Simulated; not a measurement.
Method: DFT PBE, scalar-relativistic, plane waves, PAW. Settings: cutoff 420 eV, Γ-centred meshes spaced at most about 0.3 Å⁻¹, and about 0.25 Å⁻¹ or finer for metals (2π included), Gaussian smearing. No spin polarisation.

All energies are static (0 K, no zero-point motion).

Two forms of Al2Pt were relaxed alike.

A.

```yaml
crystal:
  lattice:
    - [0.00000, 2.97311, 2.97311]
    - [2.97311, 0.00000, 2.97311]
    - [2.97311, 2.97311, 0.00000]
  atoms:
    - { symbol: Al, position: [0.25000, 0.25000, 0.25000] }
    - { symbol: Al, position: [0.75000, 0.75000, 0.75000] }
    - { symbol: Pt, position: [0.00000, 0.00000, 0.00000] }
```

B.

```yaml
crystal:
  lattice:
    - [-3.03854, 3.03854, 2.67095]
    - [3.03854, -3.03854, 2.67095]
    - [3.03854, 3.03854, -2.67095]
  atoms:
    - { symbol: Al, position: [0.65996, 0.15996, 0.81991] }
    - { symbol: Al, position: [0.15996, 0.34004, 0.50000] }
    - { symbol: Al, position: [0.34004, 0.84004, 0.18009] }
    - { symbol: Al, position: [0.84004, 0.65996, 0.50000] }
    - { symbol: Pt, position: [0.25000, 0.25000, 0.00000] }
    - { symbol: Pt, position: [0.75000, 0.75000, 0.00000] }
```

**Question.** Which form is favoured at zero pressure, and by what margin per atom?

**Answer.** A is lower, by 201 meV/atom. A has the fluorite type, space group Fm-3m (No. 225), 17.5 Å³/atom and no gap on its mesh; B has space group I4/mcm (No. 140), 16.4 Å³/atom and no gap. Counting all near atoms (those within 1.25 times the shortest distance at each site; a plus sign parts nearer from farther groups), A has Al 4+6, Pt 8 and B has Al 5+10, Pt 10. The lower one is the more open, so pressure narrows the difference. In A, Al has 4 Pt at 2.57 Å and 6 Al at 2.97 Å; around Pt lie 8 Al at 2.57 Å. In B, around Al lie 4 Pt at 2.65 Å, 1 Al at 2.75 Å and 10 Al at 3.09–3.30 Å; around Pt lie 8 Al at 2.65 Å and 2 Pt at 2.67 Å. Origin: A, reached from a cell as deposited in COD, among other starts; B, invented.

These runs have no spin–orbit coupling, which can matter for Pt. Cells relaxed within their symmetry can be saddle points.
